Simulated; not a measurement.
Suppose LaSb takes space group Fd-3m (No. 227), with La on 8a; Sb on 8b.

Level of theory: DFT PBE, scalar-relativistic, plane waves, PAW. Cutoff 420 eV, Γ-centred mesh, Gaussian smearing, no spin polarisation.

Energies over the elements count from the elements' standard structures at the same level, with no fitted energy shifts.

Question: Which cell and coordinates does it relax to?

Answer:

Space group Fd-3m:1 (No. 227). a = 7.793 Å, b = 7.793 Å, c = 7.793 Å, α = 90.00°, β = 90.00°, γ = 90.00°
| atom | site | symmetry | x | y | z |
| --- | --- | --- | --- | --- | --- |
| La | 8a | -43m | 0.2500 | 0.2500 | 0.2500 |
| Sb | 8b | -43m | 0.0000 | 0.0000 | 0.5000 |

It has the NaTl (B32) type. La has 4 La at 3.37 Å, 4 Sb at 3.37 Å and 6 Sb at 3.90 Å; Sb is surrounded by 4 La at 3.37 Å, 4 Sb at 3.37 Å and 6 La at 3.90 Å.

Question: Where does its energy lie, and is it a metal?

Answer: The energy over the elements is −0.50 eV/atom and the gap on the 10×10×10 mesh of the 4-atom cell is 0 eV (a metal).

The last run used Gaussian smearing of 0.10 eV. Spin–orbit coupling, which can matter for Sb, is left out. A structure relaxed within its symmetry needn't be a true minimum. Another cell of LaSb relaxed alike, in P-6m2, lies 0.56 eV/atom lower, so this cell isn't the stable form at this level.

Wall-clock times, where recorded: PBE single point (4 atoms), 4.6 s; PBE cell relaxation (3 runs, 2 to 4 atoms), 19 s to 2.8 min each. They ran on one thread of Arm Neoverse N1. Launch command: `dft run input.yaml --threads 1 --pin off --max-ram 2560MiB --backend cpu --events-out ev --progress --plain --runs-dir out`. Each time covers all that its run computed. The hosts were shared with other jobs. The program was a development build.
